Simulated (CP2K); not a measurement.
CrN in CP2K: the effect of functional

CrN:

```xyz
2
Lattice="2.5087 0.0000 0.0000 0.0000 2.5087 0.0000 0.0000 0.0000 2.5087" Properties=species:S:1:pos:R:3 pbc="T T T"
Cr    1.2543    1.2543    1.2543
N     0.0000    0.0000    0.0000
```

The cell was built by a generator and needn't be a form met in nature.

Alike in all runs:

* Program: CP2K 2026.2
* Task: atomic charges
* Potentials or basis: GTH_POTENTIALS Cr GTH-PBE-q14; POTENTIAL_UZH N GTH-PBE-q5; TZVP-MOLOPT-SR-GTH, TZVP-MOLOPT-PBE-GTH basis
* Density cutoff: 9184 eV
* k mesh: 11 × 11 × 11
* Occupations: fermi-dirac, width 0.05 eV
* Spin: collinear spin, ferromagnetic start
* Starting moments: [3.0, 0.0] μB

```tsv
functional	pressure (GPa)	moment (μB)
PBE	1.7	0.95
LDA	-17.6	0.88
PBEsol	-9.9	0.93
PW91	1.7	0.94
BLYP	?	?
revPBE	5.8	0.97
```

Problem. What does the run with functional BLYP give?

Solution. Pressure 14.9 GPa; moment 0.88 μB.

Caveats: the basis of atomic orbitals isn't converged, which shifts pressures, moduli and gaps; a cell with one magnetic atom can't hold antiferromagnetic order, which such compounds often take; the potentials were made for another functional, which shifts forces and pressure (some runs).

Run times: 6 timed runs behind this (inputs of 2 atoms) took 2.8 to 6 min of wall time each (median 4.6 min), on one thread of Arm Neoverse V1. Launch command: `OMP_NUM_THREADS=1 cp2k.psmp -i crn_charges.inp -o crn_charges.out`. The hosts were shared with other jobs, which can slow a run.
